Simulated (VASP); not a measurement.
A run of VASP 6.6.1 is set up as follows.

Contents of INCAR:

```
SYSTEM = TaS2
PREC = Accurate
ENCUT = 520
EDIFF = 1E-7
ISMEAR = 0
SIGMA = 0.04
LREAL = .FALSE.
LASPH = .TRUE.
NELM = 100
ALGO = Fast
ISIF = 2
LWAVE = .FALSE.
LCHARG = .FALSE.
LDIPOL = .TRUE.
IDIPOL = 3
DIPOL = 0.5 0.5 0.366
GGA = PS
IVDW = 13
NBANDS = 18
```

File KPOINTS:

```
Automatic mesh
0
G
  12 12 1
  0 0 0
```

Contents of POSCAR:

```
TaS2
1.0
    3.2356011325      0.0000000000      0.0000000000
   -1.6178005663      2.8021127773      0.0000000000
    0.0000000000      0.0000000000     24.5200000000
S Ta
2 1
Direct
    0.6666666667      0.3333333333      0.3015652043
    0.6666666667      0.3333333333      0.4300863930
    0.3333333333      0.6666666667      0.3660384019
```

Potentials or basis: VASP PAW PBE potentials, release 64 (S, Ta_pv).

Command:

```console
$ cat potpaw_PBE.64/S/POTCAR potpaw_PBE.64/Ta_pv/POTCAR > POTCAR
$ mpirun -np 1 vasp_std > vasp.out
```

Question: What does it give for the band gap on the k mesh?

Answer: None (metal or under the smearing width).

Question: What does it give for the largest force?

Answer: 0.133 eV/Å.

Question: Predict the dispersion energy per atom.

Answer: -0.127 eV.

Forces in eV/Å, atoms in the order of the input:
```
S    0.000  0.000  0.049
S    0.000  0.000  0.084
Ta   0.000  0.000 -0.133
```

Caveat: the PAW data sets were made with another functional, which shifts forces and pressure a little. The run has no spin-orbit coupling, so splittings on Ta are missing.

The PBEsol+D4 single point behind this (3 atoms in its input) took 1.7 min of wall time on one MPI rank of AMD EPYC 7R13 (Zen 3). The host was shared with other jobs.
